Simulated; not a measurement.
Input

```yaml
crystal:
  lattice:
    - [2.6753650607, 0.0, 0.0]
    - [-1.3376825303, 2.3169341069, 0.0]
    - [0.0, 0.0, 8.8870317714]
  atoms:
    - { symbol: Si, position: [0.0, 1.0, 0.0] }
    - { symbol: Si, position: [0.0, 1.0, 0.5] }
    - { symbol: Si, position: [0.3333333333, 0.6666666667, 0.25] }
    - { symbol: Si, position: [0.6666666667, 0.3333333333, 0.75] }
hamiltonian:
  xc: r2scan
  pseudopotentials:
    kind: paw
    paw:
      Si: "pseudopotentials/Si.paw"
basis:
  ecutwfc: 500
  fft_grid_basis: typed
kpoints:
  mp_grid: { grid: [18, 18, 5], shift: [0, 0, 0] }
magnetization:
  spin_polarized: false
scf:
  occupations: { method: fermi_dirac, width: 0.1 }
```

Output

```
Engine: dft, x86_64-unknown-linux-gnu
Pseudopotentials: kind: paw
Pseudopotential: Si, paw, valence charge 4, recommended cutoff 500 eV (meta_gga) 
Functional definition: r2SCAN
  parameter k0 = 0.174
  parameter k1 = 0.065
  parameter a1 = 4.9479
  exchange = r2scan_x(k0 = k0, k1 = k1, a1 = a1)
  correlation = r2scan_c
Crystal: 4 atoms, lattice volume = 55.088 Å³
Basis set: ecut = 500 eV, 1389 PW (Γ), exchange–correlation on 80×80×288 points (64 copies of the dense FFT grid, shifted against one another)
Bands: 12, of which v1, the nominal top of the filled ones, is band 8 counted from 1 (7 counted from 0)
Symmetry: 24 space group operations
Space group: P63/mmc (ITA 194), of the structure as read, at distance tolerance 3.8e-5 Å
k-points: 111 of 1620
Non-local potential: Si, projectors of the file, l = 0: 2, l = 1: 2, l = 2: 2
PAW form: soft (Blöchl's): semilocal exchange-correlation on the pseudo side does not see the compensation charge
PAW frozen core: Si, regenerated for the run's functional (the file was generated under x = pbe(κ = 0.804, μ = 0.2195149727645171), c = pbe(β = 0.06672455060314922))
PAW one-centre angular grid: Si, 302 points (default); XC on 160 Gauss nodes
Initial density: superposition of atomic densities (neutral atoms: chi_scale 0, normalization atom), corrected by the library's trained network
Initial wavefunctions: pseudopotential atomic-orbital guess
Functional: x = r2scan, c = r2scan; τ floored in thin density (d = 2e-4 eV/Å³)
SCF iter   1: F=—  HF=-2553.387525 eV  |F-HF|=—  |Δ(HF+E_count)|=         —  Δρ=6.97e-3  dr2=2.47e-2  dr2_τ=1.89e-2  ethr=1.77e-3  ⟨swp⟩=6.1  Hψ=20418  notcnv=0  defer=7
automatic band count: the SCF goes on with 16 bands, as 12 were too few: the levels above may hold too much charge
SCF iter   2: F=—  HF=-2553.426946 eV  |F-HF|=—  |Δ(HF+E_count)|=   3.94e-2  Δρ=5.21e-3  dr2=1.38e-2  dr2_τ=1.77e-5  ethr=1.54e-4  ⟨swp⟩=2.3  Hψ=4236  notcnv=0  defer=169
SCF iter   3: F=—  HF=-2553.423947 eV  |F-HF|=—  |Δ(HF+E_count)|=   3.00e-3  Δρ=5.54e-4  dr2=2.71e-4  dr2_τ=8.87e-6  ethr=8.62e-5  ⟨swp⟩=2.1  Hψ=2471  notcnv=0  defer=169
SCF iter   4: F=—  HF=-2553.424153 eV  |F-HF|=—  |Δ(HF+E_count)|=   2.06e-4  Δρ=4.23e-4  dr2=1.32e-4  dr2_τ=1.37e-6  ethr=1.69e-6  ⟨swp⟩=2.0  Hψ=2482  notcnv=0  defer=169
SCF iter   5: F=—  HF=-2553.424217 eV  |F-HF|=—  |Δ(HF+E_count)|=   6.40e-5  Δρ=2.00e-4  dr2=1.62e-5  dr2_τ=1.32e-7  ethr=8.28e-7  ⟨swp⟩=2.6  Hψ=2412  notcnv=0  defer=169
SCF iter   6: F=—  HF=-2553.424270 eV  |F-HF|=—  |Δ(HF+E_count)|=   5.22e-5  Δρ=3.14e-5  dr2=3.61e-7  dr2_τ=2.14e-9  ethr=1.01e-7  ⟨swp⟩=2.0  Hψ=2516  notcnv=0  defer=169
SCF iter   7: F=-2553.424271 eV  HF=-2553.424271 eV  |F-HF|=3.75e-8  |Δ(HF+E_count)|=   1.33e-6  Δρ=5.05e-6  dr2=9.59e-9  dr2_τ=7.77e-11  ethr=6.25e-10  ⟨swp⟩=3.0  Hψ=3945  notcnv=0
SCF 1 converged in 7 iterations: F = -2553.424271 eV  dr2 = 9.59e-9
SCF converged after 7 iterations
Free energy (F): -2553.424271 eV
Harris-Foulkes:  -2553.424271 eV  (|F-HF|=3.75e-8)
Internal energy: -2553.375687 eV  (E = F + TS)
E sigma→0 (E₀):  -2553.399979 eV
Entropy (-TS):   -0.048585 eV (-12.146 meV/atom)
Fermi energy:    11.467751 eV
--- Per-component energies (eV) ---
  E_band       = 83.503350
  E_kinetic    = 168.042702
  E_local      = 22.059642  (includes V_loc(G=0)·N_el)
  E_nonlocal   = 96.364844
  E_hartree    = 1.289316
  E_xc         = -209.962791
  E_vxc        = -206.963343  (∫ρ·V_xc dr)
  E_paw        = -2075.660080  (= ΣΔE_a)
  E_vpaw       = -7.768547  (= ΣTr[D̂ρ^β])
  E_aug_tail   = 0.000021  (compensation charges beyond the density's cutoff)
  E_vtau       = 9.189191  (kinetic-family band-sum trace: ∫τ·v_τ [+ j·A + Jᵃ·Aᵃ] dr)
  E_ewald      = -555.203609
  E_core_change = -0.305732  (= ΣΔE_core)
  E_smearing   = -0.048585  (= −TS)
  E_closure    = -0.000000  (closes the sum)
  Σ components = -2553.424271   (vs F -2553.424271, Δ=0.00e0)
```

Launched by

```sh
dft run input.yaml --threads 1 --pin off --max-ram 3584MiB --backend cpu --events-out ev --progress --plain --runs-dir out
```

On 1 thread of Intel(R) Xeon(R) Platinum 8259CL CPU @ 2.50GHz (Skylake/Cascade Lake) (shared host) this took about 13 s of wall time and 13 s of CPU time.
